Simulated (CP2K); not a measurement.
# How the settings of CP2K move a run on HgF₂

Simulated with CP2K 2026.2. This is a test of settings. The cell was built from a prototype and was relaxed with r2SCAN in plane waves (unnamed code). Not every such cell is a known phase. All runs are without spin polarisation.

The symmetry is Fm-3m (No. 225, cubic); conventional cell a = 5.547 Å, 14.22 Å³ an atom. Hg is surrounded by 8 F at 2.40 Å; F is surrounded by 4 Hg at 2.40 Å.

The base run uses PBE in the SZV-MOLOPT-SR basis.

```
&GLOBAL
 PROJECT run
 RUN_TYPE ENERGY_FORCE
 PRINT_LEVEL LOW
&END GLOBAL
&FORCE_EVAL
 METHOD QS
 STRESS_TENSOR ANALYTICAL
 &DFT
  BASIS_SET_FILE_NAME BASIS_MOLOPT
  POTENTIAL_FILE_NAME GTH_POTENTIALS
  &QS
   EXTRAPOLATION USE_GUESS
  &END QS
  &MGRID
   CUTOFF 700
   REL_CUTOFF 50
  &END MGRID
  &XC
   &XC_FUNCTIONAL PBE
   &END XC_FUNCTIONAL
  &END XC
  &KPOINTS
   SCHEME MONKHORST-PACK 5 5 5
   SYMMETRY F
   FULL_GRID F
  &END KPOINTS
  &SCF
   ADDED_MOS 9
   EPS_SCF 1e-6
   MAX_SCF 80
   &DIAGONALIZATION
   &END DIAGONALIZATION
   &MIXING
    METHOD BROYDEN_MIXING
    ALPHA 0.3
   &END MIXING
   &SMEAR
    METHOD FERMI_DIRAC
    ELECTRONIC_TEMPERATURE [K] 232
   &END SMEAR
   &PRINT
    &ITERATION_INFO
    &END ITERATION_INFO
   &END PRINT
  &END SCF
  &PRINT
   &BAND_STRUCTURE
    FILE_NAME bands.bs
    ADDED_MOS 6
    &KPOINT_SET
     UNITS B_VECTOR
     SPECIAL_POINT 0.00000000 0.00000000 0.00000000
     NPOINTS 0
    &END KPOINT_SET
    &KPOINT_SET
     UNITS B_VECTOR
     SPECIAL_POINT 0.50000000 0.00000000 0.50000000
     NPOINTS 0
    &END KPOINT_SET
    &KPOINT_SET
     UNITS B_VECTOR
     SPECIAL_POINT 0.62500000 0.25000000 0.62500000
     NPOINTS 0
    &END KPOINT_SET
    &KPOINT_SET
     UNITS B_VECTOR
     SPECIAL_POINT 0.37500000 0.37500000 0.75000000
     NPOINTS 0
    &END KPOINT_SET
    &KPOINT_SET
     UNITS B_VECTOR
     SPECIAL_POINT 0.50000000 0.50000000 0.50000000
     NPOINTS 0
    &END KPOINT_SET
    &KPOINT_SET
     UNITS B_VECTOR
     SPECIAL_POINT 0.50000000 0.25000000 0.75000000
     NPOINTS 0
    &END KPOINT_SET
   &END BAND_STRUCTURE
  &END PRINT
 &END DFT
 &SUBSYS
  &CELL
   A 3.92210166 0.00000000 0.00000000
   B 1.96105083 3.39663967 0.00000000
   C 1.96105083 1.13221322 3.20238260
  &END CELL
  &COORD
   SCALED
   Hg 0.00000000 -0.00000000 -0.00000000
   F 0.25000000 0.25000000 0.25000000
   F 0.75000000 0.75000000 0.75000000
  &END COORD
  &KIND Hg
   BASIS_SET SZV-MOLOPT-SR-GTH
   POTENTIAL GTH-PBE
  &END KIND
  &KIND F
   BASIS_SET SZV-MOLOPT-SR-GTH
   POTENTIAL GTH-PBE
  &END KIND
 &END SUBSYS
 &PRINT
  &STRESS_TENSOR
  &END STRESS_TENSOR
  &FORCES
  &END FORCES
 &END PRINT
&END FORCE_EVAL
```

Command: `cp2k.psmp -i run.inp`. It took 6.9 s on 2 threads of Arm Neoverse V1, on a shared host, peak memory 0.29 GiB.

It converged with a gap of 0.60 eV and a pressure of 10.73 GPa (positive in compression). Pressures on CP2K's grid carry noise of some tenths of a GPa.

Each further run moved one setting: XC_FUNCTIONAL (functional, with the PBE potentials kept); ELECTRONIC_TEMPERATURE (smearing temperature in K); ALPHA (mixing weight); KPOINTS (Monkhorst-Pack mesh). Changes are from the base run, which isn't itself converged in every setting; energies of another Hamiltonian, functional, basis or charge aren't compared, and those at a high electronic temperature are mostly its entropy term. CP2K's gap is over the listed points.

```json
{"setting": "XC_FUNCTIONAL = BP", "how it ended": "converged", "gap change (eV)": "-0.01", "energy change (meV/atom)": "–", "pressure change (GPa)": "-0.55", "time (s)": "6.7"}
{"setting": "ELECTRONIC_TEMPERATURE = 3000", "how it ended": "converged", "gap change (eV)": "0.01", "energy change (meV/atom)": "-5.3", "pressure change (GPa)": "0.15", "time (s)": "6.9"}
{"setting": "XC_FUNCTIONAL = OLYP", "how it ended": "converged", "gap change (eV)": "0.38", "energy change (meV/atom)": "–", "pressure change (GPa)": "3.28", "time (s)": "6.1"}
{"setting": "ALPHA = 0.05", "how it ended": "converged", "gap change (eV)": "0.00", "energy change (meV/atom)": "0.0", "pressure change (GPa)": "0.00", "time (s)": "6.9"}
{"setting": "ELECTRONIC_TEMPERATURE = 1000", "how it ended": "converged", "gap change (eV)": "0.00", "energy change (meV/atom)": "-0.2", "pressure change (GPa)": "0.02", "time (s)": "6.8"}
{"setting": "KPOINTS = 1x1x1 (poor on purpose)", "how it ended": "converged", "gap change (eV)": "-1.00", "energy change (meV/atom)": "2666.4", "pressure change (GPa)": "38.17", "time (s)": "20"}
```

ALPHA = 0.05 changes nothing that matters here. ELECTRONIC_TEMPERATURE = 1000 changes nothing that matters here.

Spin-orbit coupling is left out, which matters wherever the heavy atoms make up the band edges.
